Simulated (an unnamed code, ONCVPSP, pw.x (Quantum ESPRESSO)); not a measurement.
## Equation-of-state test of one ONCV potential (Hf)

ONCVPSP 4.0.1.1 (patched build) input, shortened (lines: element, Z, core and valence counts, functional; n l f; lmax; l rc ep ncon nbas qcut; lloc lpopt rc5 dvloc0; l nproj debl; icmod fcfact rcfact), PBEsol, scalar-relativistic:

```
  Hf 72.00   10    4  -116133      upf
    1    0    2.00
    2    0    2.00
    2    1    6.00
    3    0    2.00
    3    1    6.00
    3    2   10.00
    4    0    2.00
    4    1    6.00
    4    2   10.00
    4    3   14.00
    5    0    2.00
    5    1    6.00
    5    2    2.00
    6    0    2.00
    2
    0    1.60    0.00    4    8    8.50
    1    1.50    0.00    4    7    4.60
    2    1.50    0.00    4    7    6.50
    2    5    1.50    0.00
    0    2    2.20
    1    1    1.30
    2    0    0.80
    1    0.75    0.00
```

Atomic tests: cutoffs needed: 54 Ha and 66 Ha (the cutoffs (Ha) at which the residual kinetic energy of the hardest occupied pseudo-wave falls to 1 and 0.1 mHa per electron); ghost test: ghosts flagged at negative energy: p at -18.4 eV; GHOST(+) flagged for s at 583.2 eV; a true bound ghost makes a file unfit for plane-wave use; configuration tests: 2 of 4 tests not solved or not reliable.

Crystal test: fcc Hf in pw.x 7.5, no spin, 13³ k-points, Fermi–Dirac smearing 0.01 Ry, cutoffs 155/620 Ry. The reference is all-electron LAPW (unnamed code) with the same functional, mesh and smearing; V0 and B0 come from Birch–Murnaghan fits to the pressures at five volumes. Errors are pseudo minus all-electron; Δ is the rms difference of the E(V) curves that follow from these fits, minima aligned, over ±6 % about the mean V0. Mesh and smearing are coarse, so the numbers serve the comparison and aren't converged zero-temperature values; the lattice is a test structure that the element need not adopt.

All-electron: a0 = 4.424 Å (V0 = 21.65 Å³/atom), B0 = 107.7 GPa.

Task: How far does the potential miss the all-electron equation of state?

Result: mean pressure error (GPa): +9.20. The pressure does not cross zero within the volumes sampled, so no fit is given. This is a poor potential for the solid. Note: ghosts flagged at negative energy: p at -18.4 eV; GHOST(+) flagged for s at 583.2 eV. A true bound ghost makes a file unfit for plane-wave use. Atomic configuration tests: 2 of 4 tests not solved or not reliable.

| V (Å³/atom) | P all-electron (GPa) | P pseudo (GPa) |
| --- | --- | --- |
| 20.541 | 6.17 | 13.57 |
| 21.081 | 2.98 | 11.37 |
| 21.622 | 0.13 | 9.40 |
| 22.163 | -2.43 | 7.67 |
| 22.703 | -4.73 | 6.13 |

Task: At the middle volume, how do free energy and pressure move when the wave cutoff is lowered (ecutrho kept at four times it)?

Result:

| cutoff (Ry) | shift of F (meV/atom) | shift of P (GPa) |
| --- | --- | --- |
| 70 | +7074.9 | -40.40 |
| 93 | +6195.1 | -59.00 |
| 124 | +1078.6 | -71.92 |

Input at the middle volume:

```
&control
  calculation='scf', prefix='x', pseudo_dir='./', outdir='./tmp', tstress=.true., disk_io='low'
/
&system
  ibrav=0, nat=1, ntyp=1, ecutwfc=155, ecutrho=620, nbnd=14,
  occupations='smearing', smearing='fd', degauss=0.01
/
&electrons
  conv_thr=1e-09, mixing_beta=0.4, electron_maxstep=70
/
ATOMIC_SPECIES
Hf 1.0 Hf.UPF
CELL_PARAMETERS angstrom
  0.00000000 2.21116910 2.21116910
  2.21116910 0.00000000 2.21116910
  2.21116910 2.21116910 0.00000000
ATOMIC_POSITIONS crystal
Hf 0.0000 0.0000 0.0000
K_POINTS automatic
13 13 13 0 0 0
```

```bash
pw.x < Hf.scf.in > Hf.scf.out
```

Lines of the output:

```
Message from routine setup:
     using ibrav=0 with symmetry is DISCOURAGED, use correct ibrav instead
     lattice parameter (alat)  =       5.9093  a.u.
     unit-cell volume          =     145.9125 (a.u.)^3
     number of electrons       =        12.00
     number of Kohn-Sham states=           14
     kinetic-energy cutoff     =     155.0000  Ry
     charge density cutoff     =     620.0000  Ry
     scf convergence threshold =      1.0E-09
     Exchange-correlation= PBESOL
     number of k points=    84  Fermi-Dirac smearing, width (Ry)=  0.0100
     iteration #  1     ecut=   155.00 Ry     beta= 0.40
     total energy              =    -136.41474784 Ry
     estimated scf accuracy    <       5.16731393 Ry
     iteration #  2     ecut=   155.00 Ry     beta= 0.40
     total energy              =    -137.43686861 Ry
     estimated scf accuracy    <       2.14032819 Ry
     iteration #  3     ecut=   155.00 Ry     beta= 0.40
     total energy              =    -137.78203423 Ry
     estimated scf accuracy    <       0.19752412 Ry
     iteration #  4     ecut=   155.00 Ry     beta= 0.40
     total energy              =    -137.79804916 Ry
     estimated scf accuracy    <       0.23576634 Ry
     iteration #  5     ecut=   155.00 Ry     beta= 0.40
     total energy              =    -137.84533859 Ry
     estimated scf accuracy    <       0.06270564 Ry
     iteration #  6     ecut=   155.00 Ry     beta= 0.40
     total energy              =    -137.85423813 Ry
     estimated scf accuracy    <       0.00040218 Ry
     iteration #  7     ecut=   155.00 Ry     beta= 0.40
     total energy              =    -137.85436727 Ry
     estimated scf accuracy    <       0.00058119 Ry
     iteration #  8     ecut=   155.00 Ry     beta= 0.40
     total energy              =    -137.85404708 Ry
     estimated scf accuracy    <       0.00155486 Ry
     iteration #  9     ecut=   155.00 Ry     beta= 0.40
     total energy              =    -137.85418235 Ry
     estimated scf accuracy    <       0.00003972 Ry
     iteration # 10     ecut=   155.00 Ry     beta= 0.40
     total energy              =    -137.85418102 Ry
     estimated scf accuracy    <       0.00003847 Ry
     iteration # 11     ecut=   155.00 Ry     beta= 0.40
     total energy              =    -137.85417255 Ry
     estimated scf accuracy    <       0.00002750 Ry
     iteration # 12     ecut=   155.00 Ry     beta= 0.40
     total energy              =    -137.85417715 Ry
     estimated scf accuracy    <       0.00000240 Ry
     iteration # 13     ecut=   155.00 Ry     beta= 0.40
     total energy              =    -137.85417723 Ry
     estimated scf accuracy    <       0.00000027 Ry
     iteration # 14     ecut=   155.00 Ry     beta= 0.40
     total energy              =    -137.85417725 Ry
     estimated scf accuracy    <       0.00000001 Ry
     iteration # 15     ecut=   155.00 Ry     beta= 0.40
     total energy              =    -137.85417725 Ry
     estimated scf accuracy    <          3.9E-09 Ry
     iteration # 16     ecut=   155.00 Ry     beta= 0.40
     the Fermi energy is    13.0654 ev
!    total energy              =    -137.85417725 Ry
     estimated scf accuracy    <          9.1E-12 Ry
     smearing contrib. (-TS)   =      -0.00565563 Ry
     The total energy is F=E-TS. E is the sum of the following terms:
     one-electron contribution =     -22.24446367 Ry
     hartree contribution      =      18.33979848 Ry
     xc contribution           =     -54.94188151 Ry
     ewald contribution        =     -79.00197492 Ry
     convergence has been achieved in  16 iterations
          total   stress  (Ry/bohr**3)                   (kbar)     P=       93.96
```

The run at the middle volume (84 k-points, 16 iterations) took about 3.1 min on one core of a shared host (Neoverse-N1, 64 threads, 124 GiB, load 54).
